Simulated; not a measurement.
Method: DFT PBE, scalar-relativistic, plane waves, PAW. Settings: cutoff 420 eV, Γ-centred meshes spaced at most about 0.3 Å⁻¹, and about 0.25 Å⁻¹ or finer for metals (2π included), Gaussian smearing. No spin polarisation.

Temperature and zero-point effects are left out.

Task: Order these relaxed structures of Hf4N by energy, lowest first, with the energy over the lowest of them.
A. Space group I4/mmm (No. 139), tetragonal, a = 4.494 Å, c = 9.194 Å. Hf on a site of symmetry mmm is surrounded by 2 N at 2.25 Å and 12 Hf at 3.16–3.27 Å; Hf on a site of symmetry 4mm is surrounded by 1 N at 2.22 Å and 12 Hf at 3.16–3.27 Å; N is surrounded by 6 Hf at 2.22–2.25 Å.
B. Space group P-3m1 (No. 164), trigonal, a = 3.215 Å, c = 10.290 Å. Around Hf on its first site lie 3 N at 2.27 Å and 12 Hf at 3.18–3.22 Å; around Hf on its second site lie 12 Hf at 3.14–3.22 Å; N has 6 Hf at 2.27 Å.

Result: A (0 meV/atom), B (17 meV/atom). Counting Hf atoms around N (those within 1.25 times the shortest such distance or 1.15 times the sum of covalent radii, 1.27 where that leaves under three): A has N 6; B has N 6. Both come from invented guesses. The lowest form computed isn't among them: it has space group Cmce (No. 64), 18.7 Å³/atom and lies 37 meV/atom below the best shown.

For metals, differences of a few meV/atom aren't resolved. These runs have no spin–orbit coupling, which can matter for Hf. Cells relaxed within their symmetry can be saddle points. Some structure types and database cells were kept out of the candidates from the start, so a known form may be missing.
